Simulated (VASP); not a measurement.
A run of VASP 6.6.1 is set up as follows.

INCAR

```
  PREC = Accurate
  ENCUT = 630
  EDIFF = 1E-7
  ISMEAR = -1
  SIGMA = 0.05
  LREAL = F
  LASPH = T
  NELM = 100
  ALGO = Normal
  ISIF = 3
  LWAVE = F
  LCHARG = F
  GGA = PE
  IBRION = 2
  NSW = 60
  EDIFFG = -0.01
```

The input KPOINTS:

```
regular mesh
0
Gamma
  9 9 9
```

Contents of POSCAR:

```
GaF
1.0
    0.0000000000      2.5769602800      2.5769602800
    2.5769602800      0.0000000000      2.5769602800
    2.5769602800      2.5769602800      0.0000000000
Ga F
1 1
Direct
    0.2500000000      0.2500000000      0.2500000000
    0.0000000000      0.0000000000      0.0000000000
```

Potentials or basis: VASP PAW PBE potentials, release 64 (Ga_d_GW, F_GW).

Command:

```sh
$ cat potpaw_PBE.64/Ga_d_GW/POTCAR potpaw_PBE.64/F_GW/POTCAR > POTCAR
$ mpirun -np 1 vasp_std > vasp.out
```

Task: Predict the space group after relaxing (to 0.05 Å).

Result: F-43m (No. 216).

Task: Estimate the relaxed cell.

Result: a = 3.960 Å, b = 3.960 Å, c = 3.960 Å, α = 60.00°, β = 60.00°, γ = 60.00°.

Task: Estimate the band gap on the k mesh.

Result: 2.23 eV, indirect (least direct gap 2.24 eV).

Task: Predict the relaxed volume.

Result: 21.95 Å³/atom.

Final structure:
```cif
data_structure
_symmetry_space_group_name_H-M 'P 1'
_symmetry_Int_Tables_number 1
_cell_length_a 3.9598
_cell_length_b 3.9598
_cell_length_c 3.9598
_cell_angle_alpha 60.000
_cell_angle_beta 60.000
_cell_angle_gamma 60.000
_cell_volume 43.90
loop_
_atom_site_label
_atom_site_type_symbol
_atom_site_fract_x
_atom_site_fract_y
_atom_site_fract_z
_atom_site_occupancy
Ga1 Ga 0.25000 0.25000 0.25000 1
F1 F 0.00000 0.00000 0.00000 1
```

Caveat: the volume moved by over 15 % at a fixed basis, so the end points are rough; an odd mesh through Γ misses points on the zone boundary, where band edges often lie.

The PBE cell relaxation behind this (2 atoms in its input) took 33 s of wall time on one MPI rank of Intel Xeon 6975P-C (Granite Rapids). The host was shared, so the time is rough.
